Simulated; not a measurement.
## Charge transition levels of Si started in the widest void in diamond Si

Supercell of 65 atoms (a = 10.866 Å, b = 10.866 Å, c = 10.866 Å, α = 90.00°, β = 90.00°, γ = 90.00°), the single k point (¼, ¼, ¼) without its symmetry partners, the program with PAW and plane waves, without spin–orbit coupling. Each charge state was relaxed with PBEsol; other functionals are single points on PBEsol atoms; where several starts ran, each row takes the lowest. The valence top and gap of the host come from its small cell on a dense mesh, with the band extrema sought between the mesh points, lined up by the mean potential. Energies hold the monopole and alignment terms (assumed dielectric constant 11.7) and put the Fermi level at the host's valence top.

PBEsol (host gap 0.46 eV):

```tsv
charge	energy less that of q = +2 (eV)	moment (μB)	nearest atoms to the placed atom or the middle of the vacant sites (Å)
+2	0.000	0 (no spin)	Si 2.45, Si 2.45, Si 2.46, Si 2.49
+1*	0.258	1.0	Si 2.43, Si 2.43, Si 2.48, Si 2.57
0*	0.625	0 (no spin)	Si 2.37, Si 2.42, Si 2.42, Si 2.45
−1*	1.477	1.0	Si 2.38, Si 2.42, Si 2.43, Si 2.44
−2*	2.553	0 (no spin)	Si 2.47, Si 2.50, Si 2.51, Si 2.53
```

(1) Where do the PBEsol transition levels lie? A level (q/q′) is [E(q′) − E(q)]/(q − q′).

r²SCAN (host gap 0.76 eV):

```csv
charge,energy less that of q = +2 (eV),moment (μB),nearest atoms to the placed atom or the middle of the vacant sites (Å)
+2,0.000,0 (no spin),"Si 2.45, Si 2.45, Si 2.46, Si 2.49"
+1*,0.481,1.0,"Si 2.43, Si 2.43, Si 2.48, Si 2.57"
0*,1.020,0 (no spin),"Si 2.37, Si 2.42, Si 2.42, Si 2.45"
−1*,2.184,1.0,"Si 2.38, Si 2.42, Si 2.43, Si 2.44"
−2*,3.612,0.0,"Si 2.39, Si 2.42, Si 2.44, Si 2.45"
```

(2) Where do the r²SCAN transition levels lie? A level (q/q′) is [E(q′) − E(q)]/(q − q′).

* the charge sits partly or wholly in a band of the host, so this cell can't place a level with this state, and a match or miss with it says little.

A level within a few tenths of an eV of an edge may be shallow, or near the edge only because that functional's gap is too small. A cell of this size at one k point can't place a shallow carrier.

Each state relaxed from few starts and may have missed a lower structure; the structure can change with the charge, also beyond the atoms listed.

The alignment term reaches 0.44 eV here, and the levels are uncertain by a good part of that.

By PBEsol the host's top filled band at this k point lies 0.29 eV below the valence top and its lowest empty band 0.32 eV above the conduction edge. By r²SCAN the host's top filled band at this k point lies 0.31 eV below the valence top and its lowest empty band 0.34 eV above the conduction edge. A charge in those bands shifts the levels by as much, and the point-charge term doesn't apply to it.

A level outside the gap means that one of its two charge states isn't stable for a Fermi level in the gap, in this cell.

## Answers

(1) Among the charges computed, from the valence top: (+2/+1) at 0.26 eV (with a starred state); (+1/0) at 0.37 eV (with a starred state); (0/−1) at 0.85 eV (with a starred state), above the gap; (−1/−2) at 1.08 eV (with a starred state), above the gap.

(2) Among the charges computed, from the valence top: (+2/+1) at 0.48 eV (with a starred state); (+1/0) at 0.54 eV (with a starred state); (0/−1) at 1.16 eV (with a starred state), above the gap; (−1/−2) at 1.43 eV (with a starred state), above the gap.

The doubly positive self-interstitial is the only charge state here whose charge is clearly not in a host band, and its four shortest contacts, 2.45 to 2.49 Å, are nearly equal. This fits the usual picture of Si in a tetrahedral void: the s-like level is filled and lies deep, while the p-like levels near the conduction edge are empty, leaving no Jahn–Teller drive. Electrons added to those p-like levels would favour off-centre displacement and rebonding with the lattice, which probably underlies the known preference of the neutral interstitial for split or hexagonal-type sites.

The calculation doesn't establish donor levels, nor does the narrow spacing of (+2/+1) and (+1/0) decide whether the singly positive state is ever stable or is bypassed by negative-U behaviour. Nor do the negative states demonstrate bound acceptor behaviour; their extra electrons may simply occupy conduction states. For q = −2 the two functionals also select different geometries, so the difference in (−1/−2) isn't a purely electronic effect.

Wall-clock times: PBEsol single point (3 runs, 2 to 64 atoms), 2.1 to 18 s each on 7 to 8 threads, plus one NVIDIA GB300 GPU for one of the runs; r2SCAN single point (9 runs, 2 to 65 atoms), 2.2 to 88 s each on 2 to 8 threads, plus one NVIDIA GB300 GPU for 3 of the runs; PBEsol relaxation (5 runs, 65 atoms), 20 s to 2.5 min each on 7 to 8 threads, plus one NVIDIA GB300 GPU for one of the runs. They ran on 2 to 8 threads of Arm Neoverse V2 (where recorded), plus one NVIDIA GB300 GPU for 5 of the runs. This isn't a like-for-like benchmark. Some machines were shared with other jobs. The program was a development build.
